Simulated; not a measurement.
The calculation used DFT PBE, scalar-relativistic, plane waves, PAW. Settings: cutoff 420 eV, Γ-centred meshes spaced at most about 0.3 Å⁻¹, and about 0.25 Å⁻¹ or finer for metals (2π included), Gaussian smearing. No spin polarisation.

These are static total energies at zero pressure.

Question: Order these relaxed structures of Ga3BiO4 by energy, lowest first, with the energy over the lowest of them.
A.

```
CELL_PARAMETERS angstrom
-2.17140 2.17140 6.39376
2.17140 -2.17140 6.39376
2.17140 2.17140 -6.39376
ATOMIC_POSITIONS crystal
Ga 0.25000 0.75000 0.50000
Ga 0.75000 0.25000 0.50000
Ga 0.00000 0.00000 0.00000
Bi 0.50000 0.50000 0.00000
O 0.09073 0.09073 0.51296
O 0.42223 0.90927 0.00000
O 0.57778 0.57778 0.48704
O 0.90927 0.42223 0.00000
```

B.

```
CELL_PARAMETERS angstrom
-3.40012 3.40012 2.73539
3.40012 -3.40012 2.73539
3.40012 3.40012 -2.73539
ATOMIC_POSITIONS crystal
Ga 0.50000 0.00000 0.50000
Ga 0.00000 0.50000 0.50000
Ga 0.50000 0.50000 0.00000
Bi 0.00000 0.00000 0.00000
O 0.89015 0.39015 0.78029
O 0.60985 0.10985 0.21971
O 0.10985 0.89015 0.50000
O 0.39015 0.60985 0.50000
```

C.

```
CELL_PARAMETERS angstrom
3.59027 0.00000 0.00000
0.00000 3.59027 0.00000
0.00000 0.00000 9.21484
ATOMIC_POSITIONS crystal
Ga 0.00000 0.00000 0.78695
Ga 0.00000 0.00000 0.21305
Ga 0.50000 0.50000 0.00000
Bi 0.50000 0.50000 0.50000
O 0.00000 0.50000 0.86354
O 0.50000 0.00000 0.13646
O 0.00000 0.50000 0.13646
O 0.50000 0.00000 0.86354
```

Answer: A (0 meV/atom), C (222 meV/atom), B (272 meV/atom). Forms: A I-42m; C P4/mmm; B I422. Counting O atoms around Bi and Ga (those within 1.25 times the shortest such distance or 1.15 times the sum of covalent radii, 1.27 where that leaves under three; the shortest distance is added where it exceeds 1.18 times the sum of covalent radii; a slash parts the counts of unlike sites): A has Ga 4/4 from 2.6 Å, Bi 4 from 2.6 Å; C has Ga 4/8, Bi 8 from 3.8 Å; B has Ga 4/8 from 3.0 Å, Bi 8 from 3.0 Å. All come from invented guesses.

Weakly bound directions are ill-defined at this level, which has no dispersion term (P4/mmm), and this can change margins and order among such cells. These runs have no spin–orbit coupling, which can matter for Bi. Cells relaxed within their symmetry can be saddle points. Some candidate types were left out of the draw beforehand, so a known form may be missing.
